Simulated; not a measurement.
Input and command of a plane-wave DFT calculation:

```yaml
crystal:
  lattice:
    - [0.0, 2.3888076885, 2.3888076885]
    - [2.3888076885, 0.0, 2.3888076885]
    - [2.3888076885, 2.3888076885, 0.0]
  atoms:
    - { symbol: Mn, position: [0.0, 0.0, 0.0] }
    - { symbol: Ir, position: [0.75, 0.75, 0.75] }
basis:
  ecutwfc: 420
kpoints:
  mp_grid: { grid: [6, 6, 6] }
hamiltonian:
  xc: pbe
scf:
  occupations: { method: gaussian, width: 0.1 }
  lower_state_search: "off"
output:
  forces: true
  stress: true
  eigenvalues: true
relax:
  adjacent_minimum: "off"
  f_tol: 0.04
  max_steps: 70
  cell: { stress_tol: 0.4 }
```

```bash
dft run input.yaml --threads 1 --pin off --max-ram 2560MiB --backend cpu --events-out ev --progress --plain --runs-dir out
```

Processor: Intel(R) Xeon(R) 6975P-C (Granite Rapids), 1 thread, on a host shared with other jobs.

Task: Estimate time, memory and problem size.

Result: About 8.6 s on 1 thread of Intel(R) Xeon(R) 6975P-C (Granite Rapids), with other jobs on the host, peak memory 0.36 GiB. It solves 20 bands at 16 k points (the mesh reduced by the symmetry that the task leaves, which can be less than the crystal's) with about 725 plane waves (on the last cell), in 52 SCF iterations over 8 ionic steps.
